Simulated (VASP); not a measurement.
InSb in VASP 6.6.1, single-point calculation

INCAR

```
GGA = AM
IBRION = -1
NELM = 120
LWAVE = .FALSE.
SIGMA = 0.02
EDIFF = 1E-7
LASPH = .TRUE.
LREAL = .FALSE.
ISIF = 2
ISMEAR = -1
LCHARG = .FALSE.
PREC = Accurate
NSW = 0
NBANDS = 16
ENCUT = 520
```

KPOINTS

```
KPOINTS created by Atomic Simulation Environment
0
Gamma
6 6 6
0 0 0
```

POSCAR

```
In Sb
 1.0000000000000000
     0.0819878252000000    3.2795130080999999    3.2795130080999999
     3.2795130080999999    0.0819878252000000    3.2795130080999999
     3.3615008333000000    3.3615008333000000    0.0000000000000000
 In  Sb
   1   1
Cartesian
 -0.0000000000000000 -0.0000000000000000  0.0273775980944947
  1.6807504166500000  1.6807504166500000  1.6123789059555054
```

The recommended PBE PAW datasets give the neutral cell 18 valence electrons.

Command

```
mpirun -np 1 vasp_std
```

Question: Predict the outcome of this run.

Answer: It converged. Results: gap between bands v and c on the k mesh 0.17 eV; least direct gap on the k mesh 0.17 eV; pressure -0.3 GPa. Band v is the last that the valence electrons fill when counted band by band, and c is the next.

OSZICAR

```
N       E                     dE             d eps       ncg     rms          rms(c)
DAV:   1     0.114068958861E+03    0.11407E+03   -0.79460E+03  1472   0.112E+03
DAV:   2     0.794144344111E-01   -0.11399E+03   -0.11015E+03  1688   0.278E+02
DAV:   3    -0.704897527624E+01   -0.71284E+01   -0.71071E+01  1832   0.728E+01
DAV:   4    -0.724879006611E+01   -0.19981E+00   -0.19978E+00  1888   0.141E+01
DAV:   5    -0.725971875758E+01   -0.10929E-01   -0.10929E-01  2248   0.269E+00    0.370E+00
DAV:   6    -0.714953128719E+01    0.11019E+00   -0.17076E-01  2112   0.641E+00    0.212E+00
DAV:   7    -0.713351280591E+01    0.16018E-01   -0.71139E-02  1960   0.248E+00    0.593E-01
DAV:   8    -0.713502443522E+01   -0.15116E-02   -0.87845E-03  1760   0.101E+00    0.254E-01
DAV:   9    -0.713612811229E+01   -0.11037E-02   -0.14621E-03  1744   0.281E-01    0.765E-02
DAV:  10    -0.713620501428E+01   -0.76902E-04   -0.78794E-05  1968   0.556E-02    0.393E-02
DAV:  11    -0.713629125300E+01   -0.86239E-04   -0.16546E-04  1648   0.703E-02    0.258E-02
DAV:  12    -0.713629133724E+01   -0.84233E-07   -0.27424E-06  1984   0.993E-03    0.752E-03
DAV:  13    -0.713629269460E+01   -0.13574E-05   -0.34669E-06  1720   0.948E-03    0.465E-03
DAV:  14    -0.713629258464E+01    0.10996E-06   -0.17094E-07  1848   0.362E-03    0.815E-04
DAV:  15    -0.713629262397E+01   -0.39330E-07   -0.40789E-08  1304   0.166E-03
   1 F= -.71362926E+01 E0= -.71362772E+01  d E =-.307947E-04
```

Standard output (part)

```
POSCAR found type information on POSCAR InSb
 POSCAR found :  2 types and       2 ions
 LDA part: xc-table for (Slater+PW92), standard interpolation
 POSCAR, INCAR and KPOINTS ok, starting setup
 WAVECAR not read
 entering main loop
```

On sound settings PBE gives a gap of 0.16 eV on its mesh and a pressure of 1.4 GPa for the intended cell.

Cost: the VASP run behind this (2 atoms in its input) took 57 s of wall time on one MPI rank of Intel Xeon Platinum 8488C. The host was shared with other jobs, which can slow a run.
